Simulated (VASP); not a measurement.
Wanted: the native input for a VASP 6.6.1 run.

* Task: relaxation of the atoms
* Functional: PBE
* Potentials or basis: VASP PAW PBE potentials, release 64 (C, H)
* Cutoff: 520 eV
* k mesh: 1 × 1 × 1
* Occupations: gaussian, width 0.01 eV
* Spin: no spin polarisation
* Dipole correction: no
* Further INCAR settings: ALGO = Normal; EDIFF = 1e-06; IBRION = 2; EDIFFG = -0.005; NSW = 80

The structure of C6H6 lies in POSCAR:

```
HC
1.0
   14.0000000000      0.0000000000      0.0000000000
    0.0000000000     13.0000000000      0.0000000000
    0.0000000000      0.0000000000     12.0000000000
C H
6 6
Direct
    0.4006005200      0.4926987720      0.5000000037
    0.4444288573      0.5890535894      0.4999999919
    0.5438283369      0.5963548176      0.4999999960
    0.5993994798      0.5073012282      0.5000000005
    0.5555711427      0.4109464108      0.4999999919
    0.4561716625      0.4036451828      0.4999999946
    0.3231568792      0.4870102743      0.5000000204
    0.4011325380      0.6584365899      0.4999999796
    0.5779756590      0.6714263158      0.4999999997
    0.6768431208      0.5129897254      0.5000000129
    0.5988674622      0.3415634099      0.4999999889
    0.4220243408      0.3285736842      0.4999999912
```

These files were run (other wordings do the same):

INCAR

```
ALGO     = Normal         # electronic algorithm
EDIFF    = 1E-6           # SCF threshold, eV
EDIFFG   = -0.005         # ionic threshold
ENCUT    = 520            # plane-wave cutoff, eV
GGA      = PE             # functional
IBRION   = 2              # ionic algorithm
ISIF     = 2              # what is computed and relaxed
ISMEAR   = 0              # smearing method
LASPH    = True           # aspherical terms in the spheres
LCHARG   = False          # write CHGCAR
LREAL    = False          # projectors in reciprocal space
LWAVE    = False          # write WAVECAR
NELM     = 100            # most SCF steps
NSW      = 80             # ionic steps
PREC     = Accurate       # precision mode
SIGMA    = 0.01           # smearing width, eV
```

KPOINTS

```
k-points
0
Gamma
  1 1 1
```

Potentials or basis: VASP PAW PBE potentials, release 64 (C, H).

Run with:

```bash
$ cat potpaw_PBE.64/C/POTCAR potpaw_PBE.64/H/POTCAR > POTCAR
$ mpirun -np 1 vasp_gam > vasp.out
```

Results of the run:

```json
{"Energy gained by relaxing": "0.3 meV/atom", "Ionic steps": "5", "Gap between the frontier levels": "5.09 eV"}
```

Run time: 4.1 min on 1 thread of AMD EPYC 9R45 96-Core Processor (Zen 5), on a shared host, peak memory 1.8 GiB.
